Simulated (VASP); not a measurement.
A run of VASP 6.6.1 is set up as follows.

INCAR

```
  ALGO = Normal
  EDIFF = 1E-7
  EDIFFG = -0.002
  ENCUT = 520
  GGA = PE
  IBRION = 2
  ISIF = 3
  ISMEAR = 0
  LASPH = T
  LCHARG = F
  LREAL = F
  LWAVE = F
  NELM = 100
  NSW = 80
  PREC = Accurate
  PSTRESS = 1500
  SIGMA = 0.1
```

The input KPOINTS:

```
k-points
0
Gamma
  6 6 6
```

The input POSCAR:

```
CdO                                     
1.0
    2.5586225484     -0.0000000000     -0.0000000000
   -0.0000000000      2.5586225484     -0.0000000000
   -0.0000000000      0.0000000000      2.5586225484
  Cd              O             
     1     1
Direct
     0.0000000000000000    0.0000000000000000    0.0000000000000000
     0.5000000000000000    0.5000000000000000    0.5000000000000000
```

Potentials or basis: VASP PAW PBE potentials, release 64 (Cd, O).

Command:

```sh
$ cat potpaw_PBE.64/Cd/POTCAR potpaw_PBE.64/O/POTCAR > POTCAR
$ mpirun -np 1 vasp_std > vasp.out
```

Q: Estimate the band gap on the k mesh.

A: 0.38 eV, indirect (least direct gap 2.80 eV).

Final structure:
```cif
data_structure
_symmetry_space_group_name_H-M 'P 1'
_symmetry_Int_Tables_number 1
_cell_length_a 2.5586
_cell_length_b 2.5586
_cell_length_c 2.5586
_cell_angle_alpha 90.000
_cell_angle_beta 90.000
_cell_angle_gamma 90.000
_cell_volume 16.75
loop_
_atom_site_label
_atom_site_type_symbol
_atom_site_fract_x
_atom_site_fract_y
_atom_site_fract_z
_atom_site_occupancy
Cd1 Cd 0.00000 0.00000 0.00000 1
O1 O 0.50000 0.50000 0.50000 1
```

Caveat: the relaxation stopped at its first step, so nothing moved; the cell is relaxed towards a set pressure, so the enthalpy falls and the energy may rise. A k mesh can miss the band edges.

The PBE cell relaxation behind this (2 atoms in its input) took 4.6 s (wall time) on one MPI rank of Intel Xeon Platinum 8488C (Sapphire Rapids). The host was shared with other jobs.
